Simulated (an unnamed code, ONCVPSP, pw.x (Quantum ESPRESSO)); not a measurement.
**Equation-of-state test of one ONCV potential (Ag (Z = 47))**

| Property | Result |
| --- | --- |
| Element | Ag |
| Generator | ONCVPSP 4.0.1 |
| Type | optimised norm-conserving Vanderbilt (ONCV) |
| Functional | PBE |
| Relativity | scalar-relativistic |
| Frozen core | [Ar] 3d10 |
| Valence charge | 19 |
| Reference configuration | 4s2 4p6 4d10 5s0.75 5p0.25 |
| Partial waves | 4s+5s: rc 1.75 bohr, ncon 3, nbas 8, qcut 7.8 1/bohr, 2 projectors; 4p+5p: rc 1.60 bohr, ncon 4, nbas 9, qcut 10.1 1/bohr, 2 projectors; 4d: rc 1.45 bohr, ncon 5, nbas 10, qcut 9 1/bohr, 2 projectors, debl 1.7 Ha |
| Local potential | polynomial inside 1.05 bohr (lpopt 5, dvloc0 1 Ha) |
| Core correction | Teter function, fcfact 1.5, rcfact 1.7 |

Atomic tests: cutoffs needed: 32 Ha and 37 Ha (the cutoffs (Ha) at which the residual kinetic energy of the hardest occupied pseudo-wave falls to 1 and 0.1 mHa per electron); ghost test: no bound ghost flagged; no localised positive-energy state flagged; configuration tests: 1 of 4 tests not solved or not reliable.

Crystal test: bcc Ag in pw.x 7.5, no spin, 14³ k-points, Fermi–Dirac smearing 0.01 Ry, cutoffs 90/360 Ry. The reference is all-electron LAPW (unnamed code) with the same functional, mesh and smearing; V0 and B0 come from Birch–Murnaghan fits to the pressures at five volumes. Errors are pseudo minus all-electron; Δ is the rms difference of the E(V) curves that follow from these fits, minima aligned, over ±6 % about the mean V0. Mesh and smearing are coarse, so the numbers serve the comparison and aren't converged zero-temperature values; the lattice is a test structure that the element need not adopt.

```
V (Å³/atom)  P all-electron (GPa)  P pseudo (GPa)
     17.054                  5.55            5.62
     17.503                  2.69            2.74
     17.952                  0.27            0.32
     18.401                 -1.78           -1.72
     18.850                 -3.51           -3.49
```

All-electron: a0 = 3.302 Å (V0 = 18.01 Å³/atom), B0 = 87.5 GPa.

Pseudopotential: mean pressure error (GPa): +0.05; a0 (Å): 3.303; a0 error (%): +0.02; B0 error (%): -0.0; Δ (meV/atom): 0.2. Atomic configuration tests: 1 of 4 tests not solved or not reliable.

The run at the middle volume (104 k-points, 18 iterations) took about 56 s on one core of a shared host (AMD EPYC 7R13 Processor, 48 threads, 185 GiB, load 22).
